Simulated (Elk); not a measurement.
# Core levels through a slab: Sr (110), 5 layers

The slab, cut from the fcc crystal, was relaxed on PAW files and then solved with all electrons (bulk row: 8×6×8 mesh):

```
CELL_PARAMETERS angstrom
4.26970 0.00000 0.00000
0.00000 6.03827 0.00000
0.00000 0.00000 25.53940
ATOMIC_POSITIONS crystal
Sr 0.00000 0.00000 0.33470
Sr 0.50000 0.50000 0.41723
Sr 0.00000 0.00000 0.50000
Sr 0.50000 0.50000 0.58277
Sr 0.00000 0.00000 0.66530
```

All numbers are PBE results (scalar-relativistic) from Elk 11.2.3 (with local patches), with a Γ-centred 8×6×1 k mesh, Fermi–Dirac smearing of 0.1 eV, R·Kmax = 7, lmax = 8, sphere radii Sr 2.60 bohr, no spin polarisation. Methods: all-electron APW+lo with Dirac cores.

Elk's basis wasn't converged run by run.

Kohn–Sham Sr 3d5/2 levels count as depth below the Fermi level.

```json
{"atom": "Sr1", "height (Å)": "0.00", "level (eV)": "123.54", "sphere charge (e)": "35.870"}
{"atom": "Sr2", "height (Å)": "2.11", "level (eV)": "122.88", "sphere charge (e)": "35.896"}
{"atom": "Sr3", "height (Å)": "4.22", "level (eV)": "122.80", "sphere charge (e)": "35.897"}
{"atom": "bulk", "height (Å)": "–", "level (eV)": "?", "sphere charge (e)": "35.895"}
```

What belongs in the row "bulk", column "level (eV)"?

122.85.

What work function follows from the Coulomb potential in the vacuum?

2.61 eV.

With half a 3d5/2 hole on the outer or on the middle atom of every cell, what is the shift of the outer atom?

+0.66 eV (transition-state eigenvalues; 133.68 against 133.02 eV), where the ground-state levels alone give +0.73 eV. The difference, -0.07 eV, is the final state's part, for a whole layer of holes. The hole is shared by both spins, which puts the absolute values above those of a spin-polarised hole, and the one-sided hole has no dipole correction.

Timing: 4 timed runs behind this (inputs of 2 to 5 atoms) took 9.4 s to 11 min of wall time each, on 2 threads of Intel Xeon Platinum 8375C (Ice Lake). Launch command: `OMP_NUM_THREADS=2 elk`. The hosts were shared with other jobs, which can slow a run.
